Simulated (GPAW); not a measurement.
# Zn15CuSe16 (ZnSe32 Cu1): moments or none

Aim: find out whether Zn15CuSe16 (ZnSe32 Cu1) carries moments when they start parallel, and what they gain.

Program: GPAW 26.7.0. Level of theory: PBE; plane waves with GPAW's PAW setups, scalar-relativistic. Results are calculated unless marked as measured.

## 1. Set-up

Symmetry: P-42m, No. 111, tetragonal system. Conventional cell: a = 11.336 Å, b = 11.336 Å, c = 5.668 Å, α = 90.00°, β = 90.00°, γ = 90.00°. Cu has 4 Se at 2.45 Å nearest. Nearest to Se lie 1 Cu at 2.45 Å and 3 Zn at 2.45 Å. Nearest to Zn lie 4 Se at 2.45 Å. Se has 4 Zn at 2.45 Å nearest. Se has 4 Zn at 2.45 Å nearest. substitutional dopants on the host's lattice, its constants typed without a cited source, atoms not relaxed. Farther neighbours and most contacts between anions are not listed.

The cell is a made-up one and need not be a known phase.

## 2. Start 1: ferro +

Parallel moments need no larger cell; this start tests for a ferromagnetic state only.

Input file order1.py:

```python
import json
import numpy as np
from ase import Atoms
from ase.parallel import paropen, parprint
from gpaw import GPAW

atoms = Atoms(['Cu', 'Se', 'Zn', 'Se', 'Zn', 'Se', 'Zn', 'Se', 'Zn', 'Se', 'Zn', 'Se', 'Zn', 'Se', 'Zn', 'Se', 'Zn', 'Se', 'Zn', 'Se', 'Zn', 'Se', 'Zn', 'Se', 'Zn', 'Se', 'Zn', 'Se', 'Zn', 'Se', 'Zn', 'Se'],
    cell=[[11.336, 0.0, 0.0],
         [0.0, 11.336, 0.0],
         [0.0, 0.0, 5.668]],
    scaled_positions=[[0.0, 0.0, 0.0],
         [0.125, 0.125, 0.25],
         [0.0, 0.25, 0.5],
         [0.125, 0.375, 0.75],
         [0.25, 0.0, 0.5],
         [0.375, 0.125, 0.75],
         [0.25, 0.25, 0.0],
         [0.375, 0.375, 0.25],
         [0.0, 0.5, 0.0],
         [0.125, 0.625, 0.25],
         [0.0, 0.75, 0.5],
         [0.125, 0.875, 0.75],
         [0.25, 0.5, 0.5],
         [0.375, 0.625, 0.75],
         [0.25, 0.75, 0.0],
         [0.375, 0.875, 0.25],
         [0.5, 0.0, 0.0],
         [0.625, 0.125, 0.25],
         [0.5, 0.25, 0.5],
         [0.625, 0.375, 0.75],
         [0.75, 0.0, 0.5],
         [0.875, 0.125, 0.75],
         [0.75, 0.25, 0.0],
         [0.875, 0.375, 0.25],
         [0.5, 0.5, 0.0],
         [0.625, 0.625, 0.25],
         [0.5, 0.75, 0.5],
         [0.625, 0.875, 0.75],
         [0.75, 0.5, 0.5],
         [0.875, 0.625, 0.75],
         [0.75, 0.75, 0.0],
         [0.875, 0.875, 0.25]],
    pbc=True,
    magmoms=[1.0, 0.0, 0.0, 0.0, 0.0, 0.0, 0.0, 0.0, 0.0, 0.0, 0.0, 0.0, 0.0, 0.0, 0.0, 0.0, 0.0, 0.0, 0.0, 0.0, 0.0, 0.0, 0.0, 0.0, 0.0, 0.0, 0.0, 0.0, 0.0, 0.0, 0.0, 0.0])
atoms.calc = GPAW(mode={'name': 'pw', 'ecut': 450},
    xc='PBE',
    kpts={'size': (3, 3, 5), 'gamma': True},
    occupations={'name': 'fermi-dirac', 'width': 0.05},
    convergence={'density': 1e-05, 'energy': 1e-05},
    maxiter=200,
    mixer={'name': 'pulay', 'beta': 0.05, 'nmaxold': 6, 'weight': 50},
    symmetry={'tolerance': 1e-4},
    txt='order1.txt')
e = atoms.get_potential_energy(force_consistent=True)
res = {'free_energy': e, 'energy_sigma0': atoms.get_potential_energy(), 'fermi_energy': atoms.calc.get_fermi_level()}
res['moments'] = atoms.get_magnetic_moments().tolist()
res['total'] = atoms.get_magnetic_moment()
parprint('site moments (muB):', np.round(res['moments'], 3))
parprint(f"total moment: {res['total']:.3f} muB")
parprint(f'free energy: {e:.6f} eV')
atoms.calc.write('order1.gpw')
with paropen('results.json', 'w') as f:
    json.dump(res, f)
```

Run with:

```
> OMP_NUM_THREADS=1 mpirun -n 4 gpaw python order1.py > order1.log
```

Numbers of over 12 decimals in the logs are rounded to 6 here.

The log of the run:

```text
site moments (muB): [-0.001 -0.    -0.    -0.    -0.    -0.    -0.    -0.    -0.    -0.
 -0.    -0.    -0.    -0.    -0.    -0.    -0.    -0.    -0.    -0.
 -0.    -0.    -0.    -0.    -0.    -0.    -0.    -0.    -0.    -0.
 -0.    -0.   ]
total moment: -0.002 muB
free energy: -98.230582 eV

--- order1.txt ---
Input parameters:
  mode=PW(ecut=450),
  convergence={'density': 1e-05, 'energy': 1e-05},
  kpts=MonkhorstPack(size=(3, 3, 5), gamma=True),
  maxiter=200,
  mixer=Pulay(name='pulay', nmaxold=6, beta=0.05, weight=50, sigma=0.015, g_ss=None),
  occupations=Occupations(name='fermi-dirac', width=0.05),
  symmetry=Symmetry(tolerance=0.0001),
  xc=XC(name='PBE')

Diagonalizing LCAO Hamiltonian
Converting LCAO to pw mode
        .---------------------------.
       /|                           |
      / |                           |
     /  |  Se            Se         |
    /   |       Se            Se    |
   /  Zn|           Zn              |
  /    Se         Se Se         Se  |
 *      .--Zn-------------Zn--------.
 |     / Se Se         Se Se       /
 | Zn /      Zn  Zn        Zn     /
 |   Zn Zn    Se   Zn Zn    Se   /
 |  /Se            Se           /
 | /      Zn            Zn     /
 |/                           /
 Cu------------Zn------------*

Atoms  # Å, Bohr magnetons
|    | symbol |        x |        y |        z |    initial magnetic moments |
|----|--------|----------|----------|----------|-----------------------------|
|  0 |     Cu | 0.000000 | 0.000000 | 0.000000 | ( 0.0000,  0.0000,  1.0000) |
|  1 |     Se | 1.417000 | 1.417000 | 1.417000 | ( 0.0000,  0.0000,  0.0000) |
|  2 |     Zn | 0.000000 | 2.834000 | 2.834000 | ( 0.0000,  0.0000,  0.0000) |
|  3 |     Se | 1.417000 | 4.251000 | 4.251000 | ( 0.0000,  0.0000,  0.0000) |
|  4 |     Zn | 2.834000 | 0.000000 | 2.834000 | ( 0.0000,  0.0000,  0.0000) |
|  5 |     Se | 4.251000 | 1.417000 | 4.251000 | ( 0.0000,  0.0000,  0.0000) |
|  6 |     Zn | 2.834000 | 2.834000 | 0.000000 | ( 0.0000,  0.0000,  0.0000) |
|  7 |     Se | 4.251000 | 4.251000 | 1.417000 | ( 0.0000,  0.0000,  0.0000) |
|  8 |     Zn | 0.000000 | 5.668000 | 0.000000 | ( 0.0000,  0.0000,  0.0000) |
|  9 |     Se | 1.417000 | 7.085000 | 1.417000 | ( 0.0000,  0.0000,  0.0000) |
| 10 |     Zn | 0.000000 | 8.502000 | 2.834000 | ( 0.0000,  0.0000,  0.0000) |
| 11 |     Se | 1.417000 | 9.919000 | 4.251000 | ( 0.0000,  0.0000,  0.0000) |
| 12 |     Zn | 2.834000 | 5.668000 | 2.834000 | ( 0.0000,  0.0000,  0.0000) |
| 13 |     Se | 4.251000 | 7.085000 | 4.251000 | ( 0.0000,  0.0000,  0.0000) |
| 14 |     Zn | 2.834000 | 8.502000 | 0.000000 | ( 0.0000,  0.0000,  0.0000) |
| 15 |     Se | 4.251000 | 9.919000 | 1.417000 | ( 0.0000,  0.0000,  0.0000) |
| 16 |     Zn | 5.668000 | 0.000000 | 0.000000 | ( 0.0000,  0.0000,  0.0000) |
| 17 |     Se | 7.085000 | 1.417000 | 1.417000 | ( 0.0000,  0.0000,  0.0000) |
| 18 |     Zn | 5.668000 | 2.834000 | 2.834000 | ( 0.0000,  0.0000,  0.0000) |
| 19 |     Se | 7.085000 | 4.251000 | 4.251000 | ( 0.0000,  0.0000,  0.0000) |
| 20 |     Zn | 8.502000 | 0.000000 | 2.834000 | ( 0.0000,  0.0000,  0.0000) |
| 21 |     Se | 9.919000 | 1.417000 | 4.251000 | ( 0.0000,  0.0000,  0.0000) |
| 22 |     Zn | 8.502000 | 2.834000 | 0.000000 | ( 0.0000,  0.0000,  0.0000) |
| 23 |     Se | 9.919000 | 4.251000 | 1.417000 | ( 0.0000,  0.0000,  0.0000) |
| 24 |     Zn | 5.668000 | 5.668000 | 0.000000 | ( 0.0000,  0.0000,  0.0000) |
| 25 |     Se | 7.085000 | 7.085000 | 1.417000 | ( 0.0000,  0.0000,  0.0000) |
| 26 |     Zn | 5.668000 | 8.502000 | 2.834000 | ( 0.0000,  0.0000,  0.0000) |
| 27 |     Se | 7.085000 | 9.919000 | 4.251000 | ( 0.0000,  0.0000,  0.0000) |
| 28 |     Zn | 8.502000 | 5.668000 | 2.834000 | ( 0.0000,  0.0000,  0.0000) |
| 29 |     Se | 9.919000 | 7.085000 | 4.251000 | ( 0.0000,  0.0000,  0.0000) |
| 30 |     Zn | 8.502000 | 8.502000 | 0.000000 | ( 0.0000,  0.0000,  0.0000) |
| 31 |     Se | 9.919000 | 9.919000 | 1.417000 | ( 0.0000,  0.0000,  0.0000) |

Unit cell  # Å
| periodic |         x |         y |        z |   lengths |    angles |
|----------|-----------|-----------|----------|-----------|-----------|
|      yes | 11.336000 |  0.000000 | 0.000000 | 11.336000 | 90.000000 |
|      yes |  0.000000 | 11.336000 | 0.000000 | 11.336000 | 90.000000 |
|      yes |  0.000000 |  0.000000 | 5.668000 |  5.668000 | 90.000000 |

Number of symmetries: 8

BZ-sampling:
  Number of BZ points: 45
  Number of IBZ points: 9

  Monkhorst-Pack size: [3, 3, 5]
  Monkhorst-Pack shift: [0, 0, 0]

K-points  # in reciprocal-cell coordinates
|   |                                coordinates |     weight |
|---|--------------------------------------------|------------|
| 0 | (  0.00000000,   0.00000000,   0.00000000) | 0.02222222 |
| 1 | (  0.00000000,   0.00000000,   0.20000000) | 0.04444444 |
| 2 | (  0.00000000,   0.00000000,   0.40000000) | 0.04444444 |
| 3 | (  0.33333333,   0.00000000,   0.00000000) | 0.08888889 |
| 4 | (  0.33333333,   0.00000000,   0.20000000) | 0.17777778 |
| 5 | (  0.33333333,   0.00000000,   0.40000000) | 0.17777778 |
| 6 | (  0.33333333,   0.33333333,   0.00000000) | 0.08888889 |
| 7 | (  0.33333333,   0.33333333,   0.20000000) | 0.17777778 |
| 8 | (  0.33333333,   0.33333333,   0.40000000) | 0.17777778 |

Plane wave coefficients: 15823
Cutoff: 450.000000 eV

Spin-components: 2 (collinear spins)
Bands:           177
Projectors:      176
Spin-degeneracy: 1
Datatype:        complex128

Parallelization:
  kpt:    4
  domain: 1
  band:   1

Density:
  Valence electrons: 287.0
  Components: 2
  Grid points: [56 56 28]
  Charge: 0.0  # |e|

Potential:
  Grid points: [56 56 28]

species:
  Cu:
    name:    Copper
    Z:       29.0
    valence: 11
    core:    18
    charge:  0.0  # [|e|]
    compensation charges:
      type: gauss
      rc: 0.33  # [Å]
      lmax: 2
    cutoffs:
      filter: 2.06  # [Å]
      core: 2.43  # [Å]
    projectors
    | kind |    occ | energy [eV] | rcut [Å] |
    |------|--------|-------------|----------|
    |   4s |  1.000 |      -4.609 |    1.164 |
    |   4p |  0.000 |      -0.698 |    1.164 |
    |   3d | 10.000 |      -5.039 |    1.058 |
    |    s |        |      22.603 |    1.164 |
    |    p |        |      26.513 |    1.164 |
    |    d |        |      22.172 |    1.058 |

    Using partial waves for Cu as LCAO basis

  Se:
    name:    Selenium
    Z:       34.0
    valence: 6
    core:    28
    charge:  0.0  # [|e|]
    compensation charges:
      type: gauss
      rc: 0.27  # [Å]
      lmax: 2
    cutoffs:
      filter: 1.77  # [Å]
      core: 2.67  # [Å]
    projectors
    | kind |    occ | energy [eV] | rcut [Å] |
    |------|--------|-------------|----------|
    |   4s |  2.000 |     -17.277 |    0.847 |
    |   4p |  4.000 |      -6.512 |    1.005 |
    |    s |        |       9.935 |    0.847 |
    |    p |        |      20.699 |    1.005 |
    |    d |        |       0.000 |    0.847 |

    Using partial waves for Se as LCAO basis

  Zn:
    name:    Zinc
    Z:       30.0
    valence: 12
    core:    18
    charge:  0.0  # [|e|]
    compensation charges:
      type: gauss
      rc: 0.37  # [Å]
      lmax: 2
    cutoffs:
      filter: 2.14  # [Å]
      core: 2.28  # [Å]
    projectors
    | kind |    occ | energy [eV] | rcut [Å] |
    |------|--------|-------------|----------|
    |   4s |  2.000 |      -5.977 |    1.286 |
    |   4p |  0.000 |      -1.117 |    1.270 |
    |   3d | 10.000 |     -10.142 |    1.180 |
    |    s |        |      21.234 |    1.286 |
    |    p |        |      26.095 |    1.270 |
    |    d |        |      17.070 |    1.180 |

    Using partial waves for Zn as LCAO basis

Reference energy: -1835597.865724  # eV

eigensolver:
  PPCG
  Converge bands: occupied
  niter=2

density mixing:
  Pulay-Mixer
  Linear mixing parameters: 0.05
  Old densities: 6
  Fourier metric: weight=50, sigma=0.015

occupation numbers:
  Fermi-Dirac:
    width: 0.0500  # eV

poisson solver:
  ecut: 3600.000000  # eV

xc functional:
  name: PBE with 2 nearest neighbor stencil

convergence criteria:
- Maximum integral of absolute [dens]ity change: 1e-05 electrons / valence electron
- Maximum [total energy] change in last 3 cyles: 1e-05 eV / valence electron
- Maximum integral of absolute [eigenst]ate change: 4e-08 eV^2 / valence electron
maximum number of iterations: 200

SCF iterations
|iter     |      energy | eigst |  dens |  magmom |
|---------|-------------|-------|-------|---------|
|iter:   1|       0s | -102.099185 | +1.15 |       |  +0.9866|
|iter:   2|      33s | -101.082281 | +0.08 | -1.18 |  +0.9807|
|iter:   3|      65s |  -99.407798 | -0.46 | -1.25 |  +0.9447|
|iter:   4|      98s |  -98.307450 | -0.67 | -1.37 |  +0.7863|
|iter:   5|     131s |  -98.206750 | -0.76 | -1.51 |  +0.6829|
|iter:   6|     163s |  -98.162517 | -1.29 | -1.64 |  +0.5343|
|iter:   7|     196s |  -98.184977 | -1.74 | -1.86 |  +0.4864|
|iter:   8|     228s |  -98.188021 | -2.01 | -1.96 |  +0.3671|
|iter:   9|     261s |  -98.200666 | -2.06 | -2.24 |  +0.3203|
|iter:  10|     295s |  -98.195618 | -2.48 | -2.39 |  +0.2490|
[... 15 iterations left out ...]
|iter:  26|     817s |  -98.194160c| -6.39 | -4.19 |  +0.0133|
|iter:  27|     851s |  -98.194167c| -5.95 | -4.22 |  +0.0130|
|iter:  28|     884s |  -98.194161c| -6.13 | -4.39 |  +0.0048|
|iter:  29|     916s |  -98.194164c| -6.55 | -4.50 |  -0.0000|
|iter:  30|     949s |  -98.194169c| -6.73 | -4.54 |  -0.0035|
|iter:  31|     966s |  -98.194168c| -7.71c| -4.62 |  -0.0037|
|iter:  32|    1000s |  -98.194171c| -6.81 | -4.65 |  -0.0011|
|iter:  33|    1016s |  -98.194171c| -8.08c| -4.95 |  -0.0021|
|iter:  34|    1049s |  -98.194171c| -7.49c| -4.99 |  -0.0021|
|iter:  35|    1066s |  -98.194171c| -8.33c| -5.16c|  -0.0018|

Converged in 35 steps
Energy contributions relative to reference atoms: (reference = -1835597.865724)

Energy contributions:
  Kinetic:         186.808935
  Coulomb:        -160.692109
  Zero:             -0.906919
  External:          0.000000
  Xc:             -123.367667
  Entropy:          -0.072821
  Spinorbit:         0.000000
  ----------------------------
  Free energy:     -98.230582
  Extrapolated:    -98.194171

dipole moment: (-88.915483, -88.915483, -87.434559)  # |e|*Ang

Total magnetic moment: (0.000000, 0.000000, -0.001774)

Local magnetic moments
|        x |        y |         z |
|----------|----------|-----------|
| 0.000000 | 0.000000 | -0.000550 |  # Cu   0
| 0.000000 | 0.000000 | -0.000020 |  # Se   1
| 0.000000 | 0.000000 | -0.000013 |  # Zn   2
| 0.000000 | 0.000000 | -0.000018 |  # Se   3
| 0.000000 | 0.000000 | -0.000013 |  # Zn   4
| 0.000000 | 0.000000 | -0.000018 |  # Se   5
| 0.000000 | 0.000000 | -0.000007 |  # Zn   6
| 0.000000 | 0.000000 | -0.000019 |  # Se   7
| 0.000000 | 0.000000 | -0.000000 |  # Zn   8
| 0.000000 | 0.000000 | -0.000018 |  # Se   9
| 0.000000 | 0.000000 | -0.000013 |  # Zn  10
| 0.000000 | 0.000000 | -0.000020 |  # Se  11
| 0.000000 | 0.000000 | -0.000002 |  # Zn  12
| 0.000000 | 0.000000 | -0.000019 |  # Se  13
| 0.000000 | 0.000000 | -0.000007 |  # Zn  14
| 0.000000 | 0.000000 | -0.000018 |  # Se  15
[...]
| 0.000000 | 0.000000 | -0.000007 |  # Zn  22
| 0.000000 | 0.000000 | -0.000018 |  # Se  23
| 0.000000 | 0.000000 | -0.000001 |  # Zn  24
| 0.000000 | 0.000000 | -0.000019 |  # Se  25
| 0.000000 | 0.000000 | -0.000002 |  # Zn  26
| 0.000000 | 0.000000 | -0.000018 |  # Se  27
| 0.000000 | 0.000000 | -0.000002 |  # Zn  28
| 0.000000 | 0.000000 | -0.000018 |  # Se  29
| 0.000000 | 0.000000 | -0.000007 |  # Zn  30
| 0.000000 | 0.000000 | -0.000020 |  # Se  31

Fermi level: 3.940
Eigenvalues  # (at kpt = [0.000, 0.000, 0.000])
| band index |      eig [eV] | occ [0-1] |      eig [eV] | occ [0-1] |
|------------|---------------|-----------|---------------|-----------|
|          0 |        -9.418 |     1.000 |        -9.418 |     1.000 |
|        ... |               |           |               |           |
|        133 |         2.641 |     1.000 |         2.641 |     1.000 |
|        134 |         2.721 |     1.000 |         2.721 |     1.000 |
|        135 |         2.721 |     1.000 |         2.721 |     1.000 |
|        136 |         2.932 |     1.000 |         2.932 |     1.000 |
|        137 |         3.110 |     1.000 |         3.110 |     1.000 |
|        138 |         3.154 |     1.000 |         3.153 |     1.000 |
|        139 |         3.285 |     1.000 |         3.285 |     1.000 |
|        140 |         3.285 |     1.000 |         3.285 |     1.000 |
|        141 |         4.067 |     0.073 |         4.067 |     0.073 |
|        142 |         4.080 |     0.057 |         4.080 |     0.058 |
|        143 |         4.080 |     0.057 |         4.080 |     0.058 |
|        144 |         5.196 |     0.000 |         5.196 |     0.000 |
|        145 |         6.879 |     0.000 |         6.879 |     0.000 |
|        146 |         6.879 |     0.000 |         6.879 |     0.000 |
|        147 |         6.882 |     0.000 |         6.882 |     0.000 |
|        148 |         7.334 |     0.000 |         7.334 |     0.000 |
|        ... |               |           |               |           |
|        176 |        10.358 |     0.000 |        10.362 |     0.000 |

No gap
No difference between direct/indirect transitions
```

The job ended after 19 min (4 MPI ranks of Intel Xeon Platinum 8259CL at 2.50GHz (Skylake/Cascade Lake), shared host; peak memory 2.9 GiB; 75 min of CPU time).

Spin moment in the augmentation sphere by element, in μB:

```csv
element,atoms,mean,spread (r.m.s.),least,largest
Cu,1,-0.0006,0.0000,-0.0006,-0.0006
Se,16,0.0000,0.0000,0.0000,0.0000
Zn,15,0.0000,0.0000,0.0000,0.0000
```

The atoms farthest from the mean of their element:

```csv
atom,"x, y, z (Å)",spin moment in the augmentation sphere (μB)
Zn3,"0.00, 2.83, 2.83",0.0000
Zn5,"2.83, 0.00, 2.83",0.0000
Zn11,"0.00, 8.50, 2.83",0.0000
Zn21,"8.50, 0.00, 2.83",0.0000
Zn17,"5.67, 0.00, 0.00",0.0000
Zn9,"0.00, 5.67, 0.00",0.0000
Zn25,"5.67, 5.67, 0.00",0.0000
Zn13,"2.83, 5.67, 2.83",0.0000
```

Numbers from this step:

```yaml
final_state: non-magnetic
```

After 35 cycles the seed has died away: no moment is left.

[end of part 1 of 2]

[Logs and program files are shortened in this print: banners, set-up blocks, solver, clock and traceback lines can be left out without a mark of their own.]

[Logs are printed without paths, hosts, clocks, repeated set-up lines and the standing remarks that a program may print on its own settings, such as how far it seeks lower states.]

[Hosts, paths, dates, database ids (printed as entryN), source tags and the programs' standing remarks are cut or masked in the printed files.]

[Where a cell is said to come from a database of computed structures, the database is the Materials Project.]
